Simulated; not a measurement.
# Two states of NaWS2

```xyz
8
Lattice="0.0000 6.4538 0.0000 3.7261 0.0000 0.0000 0.0000 -2.1513 6.2962" Properties=species:S:1:pos:R:3 pbc="T T T"
W     0.0000    0.0000    0.0000
W     1.8630    3.2269    0.0000
S     0.0000    0.0000    4.8574
S     1.8630    3.2269    4.8574
S     1.8630    1.0756    1.4388
S     0.0000    4.3025    1.4388
Na    1.8630   -1.0756    3.1481
Na    0.0000    2.1513    3.1481
```

Level: PBE, with U_eff = 2.34 eV on W d (all-electron-ortho-atomic projectors); 420 eV; 3×5×3 Γ-centred mesh; fermi-dirac occupations (width 0.1 eV); the program, fixed geometry.

State A: W1 up, W2 down (collinear spin). State B: W1 up, W2 up (collinear spin).

Which state is lower, and how do they differ?

State A is lower by 34.6 meV an atom at zero smearing.

```
state  free energy (meV/atom)  largest moment in a small sphere (μB)  net moment (μB/cell)  gap on mesh (eV)  pressure (GPa)  largest force (eV/Å)
    A                     0.0                                   1.89                  0.00              1.40            -1.1                  1.05
    B                    34.5                                   2.02                  6.00              0.81             0.5                  1.22
```

Origin: a known structure type with other elements, at an estimated volume, so it need not be a known compound. Caveats: no spin-orbit coupling, which can shift this gap by tenths of an eV; an odd or shifted mesh can miss the band edges, so this level's true gap may be smaller.

Timing: of two timed runs behind this (inputs of 8 atoms), the shorter took 64 s of wall time and the longer 78 s, on one thread (processor not recorded). The program was a development build.
